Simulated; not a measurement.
## An added Si started as a split pair with a Si atom in α-quartz SiO2, 73 atoms, charge +3

All numbers come from an electronic-structure code (PAW, plane waves, no spin–orbit coupling) at the single k point (¼, ¼, ¼) without its symmetry partners. The atoms were relaxed with PBEsol in a fixed cell; other functionals are single points on those atoms unless said otherwise. The valence top and gap of the host come from its small cell on a dense mesh, with the band extrema sought between the mesh points, lined up by the mean potential, PBEsol gap 5.72 eV, HSE06 gap 7.67 eV. The charge correction uses an assumed dielectric constant of 4.5.

Cell: a = 9.902 Å, b = 9.902 Å, c = 10.886 Å, α = 90.00°, β = 90.00°, γ = 120.00°.

Nearest atoms after relaxation, from the placed atom (for vacancies from the middle of the vacant sites): O at 1.57 Å, O at 1.61 Å, O at 1.69 Å, O at 1.77 Å, O at 2.84 Å, O at 2.94 Å, Si at 2.96 Å, Si at 3.02 Å.

Chemical potentials μ are those of reference phases of the elements at zero temperature by the same functional (the usual solids, diamond for C, grey Sn, and the molecules H2, N2, O2, F2, Cl2, Br2 and S8).

| functional | E(defect) − E(host) − Σ nμ + q·E_VBM (eV) | monopole (eV) | alignment (eV) | formation energy at E_F = VBM (eV) | moment (μB) | wall time, shared host |
| --- | --- | --- | --- | --- | --- | --- |
| PBEsol | -4.65 | 4.19 | -0.08 | -0.54 | 1.0 | 53 s on NVIDIA GB300 (relaxation) |

Question: Estimate the formation energy and moment that HSE06 gives on these atoms.

Answer: -3.29 eV at E_F = VBM (-7.44 eV before the monopole term 4.19 eV and the alignment -0.04 eV), moment 1.0 μB.

HSE06 one-electron levels near the gap (the ten most localised at most), from the host's valence top, not corrected for the charge's images:

| level (eV) | spin | filling | atoms sharing it | element of the atom with most weight |
| --- | --- | --- | --- | --- |
| 0.40 | up | 1.00 | 19.4 | O |
| 0.48 | up | 1.00 | 17.7 | O |
| 0.48 | down | 1.00 | 17.8 | O |
| 0.50 | up | 1.00 | 17.6 | O |
| 0.50 | down | 1.00 | 17.8 | O |
| 0.53 | down | 1.00 | 17.7 | O |
| 0.53 | up | 1.00 | 17.8 | O |
| 2.18 | up | 1.00 | 3.7 | Si |
| 5.06 | down | 0.00 | 3.6 | Si |
| 7.91 | up | 0.00 | 15.4 | Si |

All elements are taken at their own reference at once; growth conditions shift these energies, within the limits that competing phases set.

One k point and a cell of this size can leave errors of several tenths of an eV in such numbers.
